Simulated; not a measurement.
BaPaO3 (perovskite structure)

Computed with an electronic-structure code (plane waves, PAW, 420 eV cutoff): PBE+U (U_eff = 3 eV on Pa 5f), scalar-relativistic, collinear spin, 4×4×4 k-mesh, Gaussian smearing of 0.05 eV; PAW files: the program's generated set soft_2.

```
Ba Pa O
1.0
     4.54026    0.00000    0.00000
     0.00000    4.54026    0.00000
     0.00000    0.00000    4.54026
Ba Pa O
1 1 3
Direct
  0.00000 0.00000 0.00000
  0.50000 0.50000 0.50000
  0.00000 0.50000 0.50000
  0.50000 0.50000 0.00000
  0.50000 0.00000 0.50000
```

The start was a prototype's sites filled with these elements, not a measured cell. The ideal cubic cell shuts out tilts of the octahedra, which such structures often take.

Magnetic state: ferromagnetic, site spin moments Pa 0.75 μB.

Cell and atoms are those of this level's equilibrium.

Elastic constants come from the stress of slightly strained cells with relaxed atoms, in GPa, Voigt order xx, yy, zz, yz, xz, xy in the Cartesian frame of the vectors above.

```
215.9  64.2  64.2   0.0   0.0   0.0
 64.2 215.9  64.2   0.0   0.0   0.0
 64.2  64.2 215.9   0.0   0.0   0.0
  0.0   0.0   0.0  42.1   0.0   0.0
  0.0   0.0   0.0   0.0  42.1   0.0
  0.0   0.0   0.0   0.0   0.0  42.1
```

Q: Work out the Voigt, Reuss and Hill moduli.

A: Voigt: K = (C11 + C22 + C33 + 2(C12 + C13 + C23))/9 = 115 GPa, G = (C11 + C22 + C33 − C12 − C13 − C23 + 3(C44 + C55 + C66))/15 = 56 GPa. Reuss, from the compliances S = C⁻¹: K = 115 GPa, G = 51 GPa. Hill means: K = 115 GPa, G = 53 GPa.

Q: And Young's modulus, Poisson's ratio, Pugh's ratio and the anisotropy?

A: E = 9KG/(3K + G) = 139 GPa, ν = (3K − 2G)/(6K + 2G) = 0.30, K/G = 2.15 (over the 1.75 that Pugh's rule, made for metals, takes as the line between brittle and ductile), universal anisotropy index 5G_V/G_R + K_V/K_R − 6 = 0.43. The eigenvalues of C are 42, 42, 42, 152, 152, 344 GPa, all positive.

Q: What sound velocities and Debye temperature follow for a polycrystal?

A: With a density of 7.387 g/cm³ (mean mass 83.3 u, 18.72 Å³/atom), K = 114.8 and G = 53.4 GPa from the unrounded constants, v_l = √((K + 4G/3)/ρ) = 5020 m/s and v_t = √(G/ρ) = 2690 m/s. The mean [(1/v_l³ + 2/v_t³)/3]^(−1/3) is 3000 m/s, and θ_D = (ħ/k_B)(6π²/V)^(1/3) v_m ≈ 340 K, with V the volume an atom. This is the low-temperature, elastic estimate.

For a cubic crystal three numbers say it all: C11 = 215.9, C12 = 64.2, C44 = 42.1 GPa. K = (C11 + 2C12)/3 = 114.8 GPa. The two shear moduli are C44 and C′ = (C11 − C12)/2 = 75.8 GPa, so Zener's ratio C44/C′ is 0.56: the crystal is stiffest along ⟨100⟩ and softest along ⟨111⟩. The Cauchy pressure C12 − C44 is 22 GPa; pair forces would make it zero if every atom sat on a centre of inversion, as here.

The equation of state, an independent route, gives B0 = 114 GPa, against 115 GPa here.

Open d and f shells can converge to several self-consistent states; this is the one that the run reached. These numbers lack spin–orbit coupling. Site moments are of spin, integrated over atomic spheres. Only parallel moments were tried, so the real magnetic order may be another.

Timing: 9 of the runs behind this (inputs of 5 atoms) took 11 to 37 s of wall time each (median 12 s), on 4 threads (processor not recorded). For example: PBE+U single point (7 runs), 11 to 13 s each; PBE+U elastic-constant run, 29 s. Launch command: `dft run input.yaml --threads 4 --pin off --max-ram 6144MiB --backend cpu --events-out ev --progress --plain --runs-dir out`. The times give a sense of scale, and aren't a controlled comparison. The program was a development build.
